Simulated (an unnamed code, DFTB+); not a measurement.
Loss of H2O: CH4N2O → CH2N2 + H2O

Species: CH4N2O (urea) `NC(N)=O`, singlet; CH2N2 (cyanamide) `N#CN`, singlet; H2O (water) `O`, singlet. This is a balance of energies; it says nothing on the path, which may need atoms to shift.

Shapes, held fixed at every level: PBE0-D4/def2-TZVP. Flexible molecules stand in one conformer, not always the lowest. Programs: unnamed code, DFTB+ 25.1. The zero-point and thermal change to 298 K, harmonic and unscaled (PBE0-D4/def2-TZVP), is -14.0 kJ/mol.

| level | kind | ΔH(298 K) (kJ/mol) | less CCSD(T)/CBS estimate | core time (sum over the molecules) |
| --- | --- | --- | --- | --- |
| DFTB2-D4 | semi-empirical | +57.2 | -71.2 | – |
| HF/def2-SVP | Hartree–Fock | +156.6 | +28.2 | – |
| SPW92/def2-TZVPP | LDA | +209.0 | +80.6 | 4.7 s |
| PBE0-D4/def2-TZVPP | global hybrid | +166.1 | +37.7 | 8.8 s |
| r2SCAN0-D4/def2-TZVPP | global hybrid | +168.5 | +40.1 | 17 s |
| wB97X-V/def2-TZVPP | range-separated hybrid | +157.6 | +29.2 | 25 s |
| CCSD(T)/def2-TZVPP | coupled cluster or CI | +125.5 | -2.9 | 2.1 min |
| CCSD(T)/CBS estimate | coupled cluster or CI | +128.4 | 0.0 | 4.3 min |

The highest level, CCSD(T)/CBS estimate, gives ΔH(298 K) = +128.4 kJ/mol; the levels span +57.2 to +209.0. DFTB2-D4 strays far from the other rows. The column of differences is taken from that level and isn't an error. No measured value is set beside it here. The CBS estimate extrapolates MP2 from def2-TZVPP and def2-QZVPP and adds CCSD(T) − MP2 in the triple-zeta set, cores frozen. Core time is wall time times threads, on shared x86 and Arm servers, and rough.

Run times, on various Arm Neoverse and Intel Xeon processors (where recorded): PBE0-D4/def2-TZVP vibrational analysis in the unnamed code (3 runs, 3 to 8 atoms), 0.8 to 42 s each on 2 to 4 threads. The times give a sense of scale. Some hosts were shared, so the times are rough. The unnamed code was a development build.
